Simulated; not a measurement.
Ba$_{8}$PO$_{7}$ single point

Input file of the program:

```yaml
crystal:
  lattice:
    - [0.0, 5.58455617, 5.58455617]
    - [5.58455617, 0.0, 5.58455617]
    - [5.58455617, 5.58455617, 0.0]
  atoms:
    - { symbol: Ba, position: [0.0, 0.0, 0.0] }
    - { symbol: Ba, position: [0.003174703, 0.003174703, 0.496825297] }
    - { symbol: Ba, position: [0.003174703, 0.496825297, 0.003174703] }
    - { symbol: Ba, position: [0.003174703, 0.496825297, 0.496825297] }
    - { symbol: Ba, position: [0.496825297, 0.003174703, 0.003174703] }
    - { symbol: Ba, position: [0.496825297, 0.003174703, 0.496825297] }
    - { symbol: Ba, position: [0.496825297, 0.496825297, 0.003174703] }
    - { symbol: Ba, position: [0.5, 0.5, 0.5] }
    - { symbol: O, position: [0.25, 0.25, 0.25] }
    - { symbol: O, position: [0.25, 0.25, 0.75] }
    - { symbol: O, position: [0.25, 0.75, 0.25] }
    - { symbol: O, position: [0.25, 0.75, 0.75] }
    - { symbol: O, position: [0.75, 0.25, 0.25] }
    - { symbol: O, position: [0.75, 0.25, 0.75] }
    - { symbol: O, position: [0.75, 0.75, 0.25] }
    - { symbol: P, position: [0.75, 0.75, 0.75], spin: 1.0 }
kpoints:
  mp_grid: { grid: [4, 4, 4], shift: [0, 0, 0] }
magnetization:
  spin_polarized: true
scf:
  occupations: { method: fermi_dirac, width: 0.027 }
  lower_state_search: "off"
  max_iter: 200
hamiltonian:
  pseudopotentials: { kind: paw }
  xc: pbe
basis:
  ecutwfc: 420
  fft_grid_basis: typed
output:
  forces: true
  stress: true
  eigenvalues: true
  bader: true
  populations: true
  elf: true
  write_potential: true
  volumetric_format: npy
  dos:
    e_range: [-12, 8]
    de: 0.05
    projected: { site_lists: { Ba: [Ba], O: [O], P: [P] } }
checkpoint:
  read: saved_state
```

The saved state is an earlier solution for the same cell, perhaps on another mesh. Magnetic state (reached from a saved solution, and it need not be the lowest): P16 up.

Excerpt of what it printed:

```
Pseudopotentials: kind: paw
Pseudopotential: Ba, paw, valence charge 10, recommended cutoff 420 eV (normal), Ba.paw
Pseudopotential: O, paw, valence charge 6, recommended cutoff 420 eV (normal), O.paw
Pseudopotential: P, paw, valence charge 5, recommended cutoff 420 eV (normal), P.paw
Functional definition: PBE
  exchange = pbe_x(kappa = kappa, mu = beta*pi^2/3)
  correlation = pbe_c(beta = beta)
Crystal: 16 atoms, lattice volume = 348.334 Å³
Basis set: ecut = 420 eV, 6855 PW (Γ), exchange–correlation on 108×108×108 points (8 copies of the dense FFT grid, shifted against one another)
Bands: 80, of which v1, the nominal top of the filled ones, is band 64 counted from 1 (63 counted from 0)
Symmetry: 48 space group operations
Space group: Fm-3m (ITA 225), of the structure as read, at distance tolerance 7.0e-5 Å
Magnetic group: BNS 225.116 (UNI 1618), of the structure as read, at distance tolerance 7.0e-5 Å
k-points: 8 of 64
Initial density: read from a saved state, or passed on in memory by an earlier SCF of this step, an earlier step, the calling program or the single point that the run made first
Starting moments: Σ|m| = 1 μB on 1 of 16 sites; this step starts from the density that it was given
Functional: x = pbe(κ = 0.804, μ = 0.2195), c = pbe(β = 0.0667)
SCF iter   1: F=—  Δρ=1.29e-3  dr2=1.75e-3  dr2_m=1.51e-4  M=0.973 μB ∫|m|=1.000 μB
SCF iter   2: F=—  Δρ=8.51e-4  dr2=7.80e-4  dr2_m=5.17e-6  M=0.978 μB ∫|m|=1.005 μB
SCF iter   3: F=—  Δρ=2.27e-4  dr2=8.57e-5  dr2_m=1.79e-6  M=0.978 μB ∫|m|=1.006 μB
SCF iter   4: F=—  Δρ=2.66e-5  dr2=1.10e-5  dr2_m=8.69e-8  M=0.979 μB ∫|m|=1.006 μB
SCF iter   5: F=—  Δρ=2.51e-5  dr2=7.32e-6  dr2_m=3.72e-8  M=0.979 μB ∫|m|=1.006 μB
SCF iter   6: F=—  Δρ=1.93e-5  dr2=5.07e-6  dr2_m=4.92e-8  M=0.979 μB ∫|m|=1.006 μB
SCF iter   7: F=—  Δρ=9.16e-6  dr2=1.34e-6  dr2_m=6.09e-9  M=0.979 μB ∫|m|=1.006 μB
SCF iter   8: F=—  Δρ=4.55e-6  dr2=1.24e-7  dr2_m=7.27e-9  M=0.979 μB ∫|m|=1.006 μB
SCF iter   9: F=-52340.7145 eV  Δρ=9.73e-7  dr2=1.99e-8  dr2_m=4.71e-11  M=0.979 μB ∫|m|=1.006 μB
Magnetization: 0.9786 μB (63.9893 up, 63.0107 down)
Absolute magnetization: 1.0061 μB (∫|ρ↑−ρ↓|, with the PAW one-centre terms)
Spin contamination: 0.0029 ħ² per cell (⟨S²⟩ above its minimum at these occupations)
Per-site moments (μB) at R_I (Å): [(0.0001, 1.1518), (0.0199, 1.1372), (0.0199, 1.1372), (0.0199, 1.1372), (0.0199, 1.1372), (0.0199, 1.1372), (0.0199, 1.1372), (0.0001, 1.1518), (0.2173, 1.1372), (0.0052, 1.1518), (0.0052, 1.1518), (0.0052, 1.1518), (0.0052, 1.1518), (0.0052, 1.1518), (0.0052, 1.1518), (0.3972, 1.1664)]
Free energy (F): -52340.7145 eV
Harris-Foulkes:  -52340.7145 eV  (|F-HF|=2.82e-9)
Internal energy: -52340.7001 eV  (E = F + TS)
E sigma→0 (E₀):  -52340.7073 eV
Entropy (-TS):   -0.0144 eV (-0.897 meV/atom)
Fermi energy:    8.8088 eV
--- Per-component energies (eV) ---
  E_band       = -106.4486
  E_kinetic    = 2664.2551
  E_local      = -4237.5455  (includes V_loc(G=0)·N_el)
  E_nonlocal   = 829.7819
  E_hartree    = 1503.1262
  E_xc         = -1941.4777
  E_vxc        = -1829.4533  (∫ρ·V_xc dr)
  E_paw        = -43479.7885  (= ΣΔE_a)
  E_vpaw       = -539.7578  (= ΣTr[D̂ρ^β])
  E_aug_tail   = 0.0166  (compensation charges beyond the density's cutoff)
  E_ewald      = -7679.0682
  E_smearing   = -0.0144  (= −TS)
--- Forces (eV/Å), atoms counted from 1 ---
  atom   1  Ba     0.0000     0.0000     0.0000
  atom   2  Ba     0.0000     0.0000     1.6947
  atom   3  Ba     0.0000     1.6947     0.0000
  atom   4  Ba    -1.6947     0.0000     0.0000
  atom   5  Ba     1.6947     0.0000     0.0000
  atom   6  Ba     0.0000    -1.6947     0.0000
  atom   7  Ba     0.0000     0.0000    -1.6947
  atom   8  Ba     0.0000     0.0000     0.0000
  atom   9  O      0.0000     0.0000     0.0000
  atom  10  O      0.0000     0.0000     0.0000
  atom  11  O      0.0000     0.0000     0.0000
  atom  12  O      0.0000     0.0000     0.0000
  atom  13  O      0.0000     0.0000     0.0000
  atom  14  O      0.0000     0.0000     0.0000
  atom  15  O      0.0000     0.0000     0.0000
  atom  16  P      0.0000     0.0000     0.0000
--- Stress (GPa, compression-positive) ---
        5.3063       0.0000       0.0000
        0.0000       5.3063       0.0000
        0.0000       0.0000       5.3063
  P = ⅓ Tr σ = 5.3063 GPa (53.063 kbar)
--- Löwdin populations: 16 sites ---
  site symbol       q [e]    m [muB]
     0     Ba      8.3018     0.0000
     1     Ba      8.2979     0.0137
     2     Ba      8.2979     0.0137
     3     Ba      8.2979     0.0137
     4     Ba      8.2979     0.0137
     5     Ba      8.2979     0.0137
     6     Ba      8.2979     0.0137
     7     Ba      8.3018     0.0000
     8      O      7.2414     0.2221
     9      O      7.3231     0.0058
    10      O      7.3231     0.0058
    11      O      7.3231     0.0058
    12      O      7.3231     0.0058
    13      O      7.3231     0.0058
    14      O      7.3231     0.0058
    15      P      6.5104     0.6290
  spilling = 0.0230 (of n_electrons = 127.0000)
```

Origin: a cell with a point defect, so it need not be a known compound. Caveats: atoms or cell far from equilibrium.

Run time: the run behind this (16 atoms in its input) took 63 s of wall time on 2 threads (processor not recorded). The program was a development build.
